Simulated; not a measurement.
## SnC3: from a trial structure to a relaxed crystal

Computed with DFT PBE, scalar-relativistic, plane waves, PAW. Cutoff 420 eV, Γ-centred k mesh, Gaussian smearing, no spin polarisation in the final step.

SnC3 was placed on the Li3N structure type (P6/mmm, No. 191), with Sn in place of N, C in place of Li, at a guessed volume.

```
Sn C
1.0
     3.81347    0.00000    0.00000
    -1.90673    3.30256    0.00000
     0.00000    0.00000    4.02472
Sn C
1 3
Direct
  0.00000 0.00000 0.00000
  0.00000 0.00000 0.50000
  0.33333 0.66667 0.00000
  0.66667 0.33333 0.00000
```

Cell and atoms relax at zero pressure; the relaxation can't lower the symmetry of the start. After a coarse first stage the cell is made exact in the group found at 0.06 Å.

Energies over the elements count from the elements' standard structures at the same level, with no empirical corrections.

Task: What does it relax into?

Result: It keeps P6/mmm (No. 191). The result has the Li3N structure. Conventional cell: a = 4.087 Å, c = 4.292 Å. Around Sn lie 2 C at 2.15 Å and 6 C at 2.36 Å; around C on Wyckoff site b (1 atom of the primitive cell) lie 2 Sn at 2.15 Å; C on Wyckoff site c (2 atoms of the primitive cell) has 3 Sn at 2.36 Å and 3 C at 2.36 Å.

```xyz
4
Lattice="4.0867 0.0000 0.0000 -2.0433 3.5392 0.0000 0.0000 0.0000 4.2925" Properties=species:S:1:pos:R:3 pbc="T T T"
Sn    0.0000    0.0000    0.0000
C     0.0000    0.0000    2.1462
C     0.0000    2.3594    0.0000
C     2.0433    1.1797    0.0000
```

Task: What are its volume, energy, density and gap?

Result: The volume per atom is 15.52 Å³ and the density is 4.14 g/cm³. The energy over the elements is 3.65 eV/atom. The gap on the 12×12×12 mesh is 0 eV (a metal).

The final run used a 12×12×12 mesh on its 4-atom cell and 0.10 eV smearing. The k mesh leaves about 4 meV/atom of noise in metals. A structure relaxed within its symmetry needn't be a true minimum. The steps took about 40 core-seconds in all.

Cost: 3 runs of about 0.65 core-minutes in all, on Arm Neoverse V2 (shared hosts).